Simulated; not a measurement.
Elements on the sites of an ideal zinc blende lattice, at a guessed lattice constant:

```
CELL_PARAMETERS angstrom
-5.45596 5.45596 0.00000
-5.45596 0.00000 5.45596
0.00000 5.45596 5.45596
ATOMIC_POSITIONS crystal
B 0.00000 0.00000 0.50000
B 0.50000 0.00000 0.50000
Al 0.50000 0.00000 0.00000
Al 0.00000 0.50000 0.00000
Ga 0.00000 0.50000 0.50000
Ga 0.50000 0.50000 0.50000
As 0.87500 0.87500 0.37500
As 0.37500 0.87500 0.37500
As 0.87500 0.37500 0.37500
As 0.87500 0.87500 0.87500
As 0.37500 0.37500 0.37500
As 0.37500 0.87500 0.87500
As 0.87500 0.37500 0.87500
As 0.37500 0.37500 0.87500
In 0.00000 0.00000 0.00000
In 0.50000 0.50000 0.00000
```

Cell and atoms were relaxed without symmetry on coarser meshes and computed once more. All numbers below come from DFT PBEsol, scalar-relativistic, plane waves, PAW.

Settings: cutoff 420 eV, Γ-centred mesh 5×5×5 on the computed 16-atom cell, Gaussian smearing of 0.10 eV; no spin polarisation.

The relaxation ran on 2×2×2 (shifted) and then 3×3×3 k points with a smearing of 0.1 eV, from sites shaken by 0.02 Å.

Question: What does the relaxation give?

Answer: A volume of 21.57 Å³/atom and a gap on the mesh of 0.10 eV. It lies 0.05 eV/atom below the elements' standard states (static lattices, no corrections for gases). The atoms leave their sites by 0.17 Å (root mean square) and 0.32 Å at most, and the cell stretches by up to 0.9 % at fixed volume.

```
B Al Ga As In
1.0
    -5.52923    5.53340   -0.00420
    -5.53137   -0.00594    5.56434
     0.04846    5.57867    5.60745
B Al Ga As In
2 2 2 8 2
Cartesian
  -5.4943 8.3024 2.8238
  -2.7507 5.5596 2.8336
  -8.2588 8.3327 11.1496
  -8.3064 5.5342 2.8082
  -8.2522 8.3283 5.5787
  -5.5078 5.5480 5.5707
  -9.6219 6.9780 7.2183
  -6.9095 4.1569 7.1600
  -6.7745 7.0506 4.0630
  -9.7231 9.5119 9.5715
  -3.9520 4.3364 4.1078
  -7.1267 6.7906 9.6418
  -6.9783 9.7286 6.9998
  -4.0474 6.8772 6.9246
  -11.0151 5.5388 5.5454
  -5.5158 2.7440 2.8222
```

An odd mesh misses points on the zone edge, so a gap read on it can be too wide.

Cost: 2 runs of about 5.2 core-minutes in all (earlier runs that led there not counted), on Intel Xeon 6975P-C (Granite Rapids) (shared hosts).